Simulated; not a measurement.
The calculation used an electronic-structure code, DFT PBE, scalar-relativistic, plane waves, PAW. All cells share a 420 eV cutoff and Γ-centred k meshes spaced about 0.3 Å⁻¹ or finer (0.25 for metals, 2π included). No spin polarisation.

These are static total energies at zero pressure.

Compare these two cells of ZnCd2Te3, each relaxed at this level.

A. Space group I-4m2 (No. 119), tetragonal, a = 4.565 Å, c = 19.511 Å. Around Zn lie 4 Te at 2.71 Å; Cd is surrounded by 4 Te at 2.85 Å; Te on a site of symmetry 2mm is surrounded by 2 Zn at 2.71 Å and 2 Cd at 2.85 Å; Te on a site of symmetry -4m2 is surrounded by 4 Cd at 2.85 Å.

B. Space group Cc (No. 9), monoclinic, a = 7.918 Å, b = 13.743 Å, c = 7.903 Å, β = 109.3°. Around Zn lie 4 Te at 2.68–2.70 Å; Cd on its first site has 4 Te at 2.86–2.87 Å; Cd on its second site has 4 Te at 2.85–2.87 Å; Te on its first site is surrounded by 1 Zn at 2.68 Å and 3 Cd at 2.86 Å; Te on its second site has 2 Zn at 2.69–2.70 Å and 2 Cd at 2.87 Å; 1 more site not described.

Question: Which form is favoured at zero pressure, and by what margin per atom?

Answer: B is lower, by 5 meV/atom. A has Zn and Cd ordered on zinc blende sites, space group I-4m2 (No. 119), 33.9 Å³/atom and a gap of 0.66 eV on its mesh; B has Zn and Cd ordered on zinc blende sites, space group Cc (No. 9), 33.8 Å³/atom and a gap of 0.70 eV. Both come from trial cells of a structure search.

Spin–orbit coupling, which can matter for Te, is left out. Kohn–Sham gaps at this level usually fall short of measured ones. The missing spin–orbit coupling can work the other way here. With atoms moved at random, B came back. A had no clear such test and can be a saddle point.

Cost: of two of the runs behind this (PBE cell relaxation; inputs of 6 to 12 atoms), the shorter took 5 min of wall time and the longer 11 min, on one thread of Arm Neoverse V2. Launch command: `dft run input.yaml --threads 1 --pin off --max-ram 2560MiB --backend cpu --events-out ev --progress --plain --runs-dir out`. The hosts were shared with other jobs. The program was a development build.
